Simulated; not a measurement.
(10−10) slab of wurtzite ZnO, 20.5 Å thick as cut, bare faces

PAW, plane waves, no spin–orbit coupling unless named; atoms relaxed with PBEsol, the curve by HSE06. The curve holds the local part of the PAW potentials, so its shape inside matter depends on the files.

```xyz
32
Lattice="0.0000 0.0000 5.2145 3.2299 0.0000 0.0000 0.0000 33.5128 0.0000" Properties=species:S:1:pos:R:3 pbc="T T T"
Zn    1.6122    6.8628    2.7844
Zn    3.2271    9.3667    2.5970
Zn    1.6129   12.1151    2.5804
Zn    3.2273   14.9013    2.5785
Zn    1.6112   17.6974    2.5778
Zn    3.2238   20.4997    2.5746
Zn    1.6066   23.3164    2.5637
Zn    3.2200   26.1963    2.5884
Zn    3.2273    7.3206    5.1923
Zn    1.6123   10.2009    5.1697
Zn    3.2276   13.0179    5.1814
Zn    1.6121   15.8203    5.1850
Zn    3.2263   18.6164    5.1860
Zn    1.6089   21.4021    5.1884
Zn    3.2213   24.1502    5.2057
Zn    1.6052   26.6541    0.1809
O     3.2273    7.4533    1.9447
O     1.6122   10.2478    1.9373
O     3.2279   13.0365    1.9438
O     1.6125   15.8314    1.9464
O     3.2263   18.6299    1.9471
O     1.6089   21.4321    1.9469
O     3.2216   24.2404    1.9516
O     1.6051   27.0152    1.9864
O     1.6124    6.5021    4.5899
O     3.2273    9.2768    4.5573
O     1.6126   12.0852    4.5535
O     3.2272   14.8873    4.5542
O     1.6113   17.6857    4.5539
O     3.2239   20.4807    4.5515
O     1.6064   23.2694    4.5458
O     3.2201   26.0641    4.5554
```

Planar mean of the electrostatic potential energy along the normal, from the vacuum level:

```json
{"z (Å)": "0.00", "v (eV)": "0.00"}
{"z (Å)": "0.30", "v (eV)": "0.00"}
{"z (Å)": "0.74", "v (eV)": "0.00"}
{"z (Å)": "1.04", "v (eV)": "0.00"}
{"z (Å)": "1.34", "v (eV)": "0.00"}
{"z (Å)": "1.64", "v (eV)": "0.00"}
{"z (Å)": "2.09", "v (eV)": "0.00"}
{"z (Å)": "2.38", "v (eV)": "0.00"}
{"z (Å)": "2.68", "v (eV)": "0.00"}
{"z (Å)": "2.98", "v (eV)": "0.00"}
{"z (Å)": "3.43", "v (eV)": "0.00"}
{"z (Å)": "3.72", "v (eV)": "0.00"}
{"z (Å)": "4.02", "v (eV)": "0.00"}
{"z (Å)": "4.32", "v (eV)": "-0.01"}
{"z (Å)": "4.77", "v (eV)": "-0.06"}
{"z (Å)": "5.06", "v (eV)": "-0.15"}
{"z (Å)": "5.36", "v (eV)": "-0.39"}
{"z (Å)": "5.66", "v (eV)": "-1.03"}
{"z (Å)": "6.11", "v (eV)": "-5.47"}
{"z (Å)": "6.40", "v (eV)": "-9.99"}
{"z (Å)": "6.70", "v (eV)": "-13.46"}
{"z (Å)": "7.15", "v (eV)": "-15.51"}
{"z (Å)": "7.45", "v (eV)": "-14.33"}
{"z (Å)": "7.75", "v (eV)": "-10.10"}
{"z (Å)": "8.04", "v (eV)": "-5.40"}
{"z (Å)": "8.49", "v (eV)": "-3.48"}
{"z (Å)": "8.79", "v (eV)": "-6.71"}
{"z (Å)": "9.09", "v (eV)": "-10.56"}
{"z (Å)": "9.38", "v (eV)": "-12.68"}
{"z (Å)": "9.83", "v (eV)": "-13.54"}
{"z (Å)": "10.13", "v (eV)": "-13.02"}
{"z (Å)": "10.43", "v (eV)": "-11.03"}
{"z (Å)": "10.72", "v (eV)": "-7.36"}
{"z (Å)": "11.17", "v (eV)": "-3.54"}
{"z (Å)": "11.47", "v (eV)": "-5.50"}
{"z (Å)": "11.77", "v (eV)": "-9.45"}
{"z (Å)": "12.06", "v (eV)": "-12.06"}
{"z (Å)": "12.51", "v (eV)": "-13.22"}
{"z (Å)": "12.81", "v (eV)": "-12.90"}
{"z (Å)": "13.11", "v (eV)": "-11.84"}
{"z (Å)": "13.55", "v (eV)": "-6.95"}
{"z (Å)": "13.85", "v (eV)": "-3.90"}
{"z (Å)": "14.15", "v (eV)": "-4.41"}
{"z (Å)": "14.45", "v (eV)": "-8.02"}
{"z (Å)": "14.89", "v (eV)": "-12.22"}
{"z (Å)": "15.19", "v (eV)": "-12.94"}
{"z (Å)": "15.49", "v (eV)": "-13.03"}
{"z (Å)": "15.79", "v (eV)": "-12.38"}
{"z (Å)": "16.24", "v (eV)": "-8.52"}
{"z (Å)": "16.53", "v (eV)": "-4.76"}
{"z (Å)": "16.83", "v (eV)": "-3.80"}
{"z (Å)": "17.13", "v (eV)": "-6.45"}
{"z (Å)": "17.58", "v (eV)": "-11.57"}
{"z (Å)": "17.87", "v (eV)": "-12.76"}
{"z (Å)": "18.17", "v (eV)": "-13.20"}
{"z (Å)": "18.47", "v (eV)": "-12.70"}
{"z (Å)": "18.92", "v (eV)": "-9.94"}
{"z (Å)": "19.21", "v (eV)": "-6.07"}
{"z (Å)": "19.51", "v (eV)": "-3.71"}
{"z (Å)": "19.81", "v (eV)": "-5.02"}
{"z (Å)": "20.26", "v (eV)": "-10.61"}
{"z (Å)": "20.55", "v (eV)": "-12.56"}
{"z (Å)": "20.85", "v (eV)": "-13.16"}
{"z (Å)": "21.30", "v (eV)": "-12.67"}
{"z (Å)": "21.60", "v (eV)": "-11.08"}
{"z (Å)": "21.90", "v (eV)": "-7.58"}
{"z (Å)": "22.19", "v (eV)": "-4.10"}
{"z (Å)": "22.64", "v (eV)": "-5.29"}
{"z (Å)": "22.94", "v (eV)": "-9.31"}
{"z (Å)": "23.24", "v (eV)": "-12.22"}
{"z (Å)": "23.53", "v (eV)": "-13.32"}
{"z (Å)": "23.98", "v (eV)": "-13.13"}
{"z (Å)": "24.28", "v (eV)": "-11.88"}
{"z (Å)": "24.58", "v (eV)": "-8.84"}
{"z (Å)": "24.87", "v (eV)": "-4.76"}
{"z (Å)": "25.32", "v (eV)": "-3.73"}
{"z (Å)": "25.62", "v (eV)": "-7.62"}
{"z (Å)": "25.92", "v (eV)": "-12.44"}
{"z (Å)": "26.21", "v (eV)": "-15.25"}
{"z (Å)": "26.66", "v (eV)": "-14.64"}
{"z (Å)": "26.96", "v (eV)": "-12.04"}
{"z (Å)": "27.26", "v (eV)": "-7.86"}
{"z (Å)": "27.70", "v (eV)": "-1.76"}
{"z (Å)": "28.00", "v (eV)": "-0.65"}
{"z (Å)": "28.30", "v (eV)": "-0.24"}
{"z (Å)": "28.60", "v (eV)": "-0.09"}
{"z (Å)": "29.04", "v (eV)": "-0.02"}
{"z (Å)": "29.34", "v (eV)": "-0.01"}
{"z (Å)": "29.64", "v (eV)": "0.00"}
{"z (Å)": "29.94", "v (eV)": "0.00"}
{"z (Å)": "30.38", "v (eV)": "0.00"}
{"z (Å)": "30.68", "v (eV)": "0.00"}
{"z (Å)": "30.98", "v (eV)": "0.00"}
{"z (Å)": "31.28", "v (eV)": "0.00"}
{"z (Å)": "31.73", "v (eV)": "0.00"}
{"z (Å)": "32.02", "v (eV)": "0.00"}
{"z (Å)": "32.32", "v (eV)": "0.00"}
{"z (Å)": "32.62", "v (eV)": "0.00"}
{"z (Å)": "33.07", "v (eV)": "0.00"}
{"z (Å)": "33.36", "v (eV)": "0.00"}
```

(1) How far below the vacuum level do the top filled and the lowest empty level lie, by each functional?

Answers

(1) PBEsol: 5.82 and 5.16 eV (gap 0.66 eV, a 4×6×1 mesh); HSE06: 6.78 and 4.46 eV (gap 2.32 eV, a 3×4×1 mesh). Either level can be a surface state and not a band edge of the crystal.

Wall time of the runs: PBEsol single point (4 atoms), 2 s; PBEsol relaxation (32 atoms), 12 s; HSE06 single point (2 runs, 4 to 32 atoms), 34 to 72 s each. They ran on one NVIDIA GB300 GPU, with 8 threads of Arm Neoverse V2. This isn't a like-for-like benchmark. The hosts were shared with other jobs. The program was a development build.
